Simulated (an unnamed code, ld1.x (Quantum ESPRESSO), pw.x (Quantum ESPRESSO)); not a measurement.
Rh (Z = 45): does the TM potential hold in the solid?

```
Element                 : rhodium
Generator               : ld1.x (Quantum ESPRESSO) 7.5
Type                    : norm-conserving Troullier–Martins (Kleinman–Bylander form)
Functional              : PBE
Relativity              : scalar-relativistic
Frozen core             : [Kr]
Valence charge          : 9
Reference configuration : 4d8 5s1 5p0
Partial waves           : 5p (bound, empty): rc 2.80 bohr; 4d (bound): rc 1.20 bohr; 5s (bound): rc 2.75 bohr
Local potential         : the s channel
Core correction         : Bessel-smoothed model core, default radius (core density twice the valence density)
```

Crystal test: bcc Rh in pw.x 7.5, no spin, 15³ k-points, Fermi–Dirac smearing 0.01 Ry, cutoffs 110/440 Ry. The reference is all-electron LAPW (unnamed code) with the same functional, mesh and smearing; V0 and B0 come from Birch–Murnaghan fits to the pressures at five volumes. Errors are pseudo minus all-electron; Δ is the rms difference of the E(V) curves that follow from these fits, minima aligned, over ±6 % about the mean V0. Mesh and smearing are coarse, so the numbers serve the comparison and aren't converged zero-temperature values; the lattice is a test structure that the element need not adopt.

| V (Å³/atom) | P all-electron (GPa) | P pseudo (GPa) |
| --- | --- | --- |
| 13.809 | 13.17 | 27.91 |
| 14.173 | 5.98 | 19.23 |
| 14.536 | -0.18 | 11.76 |
| 14.899 | -5.45 | 5.33 |
| 15.263 | -9.97 | -0.19 |

All-electron: a0 = 3.074 Å (V0 = 14.52 Å³/atom), B0 = 228.7 GPa.

Pseudopotential: mean pressure error (GPa): +12.10; a0 (Å): 3.124; a0 error (%): +1.64; B0 error (%): -5.4; Δ (meV/atom): 35.4. The largest radius (2.80 bohr) exceeds half the bond length (2.52 bohr), so the spheres overlap, which is one possible source of error among others. This is a poor potential for the solid. Atomic configuration tests: 1 of 7 tests not solved or not reliable.

At the middle volume, how do free energy and pressure move when the wave cutoff is lowered (ecutrho kept at four times it)?

```tsv
cutoff (Ry)	shift of F (meV/atom)	shift of P (GPa)
50	+1035.7	-53.60
66	+99.5	-7.38
88	+1.9	-0.27
```

The run at the middle volume (120 k-points, 7 iterations) took about 32 s on one core of a shared host (Neoverse-V1, 32 threads, 247 GiB, load 24).
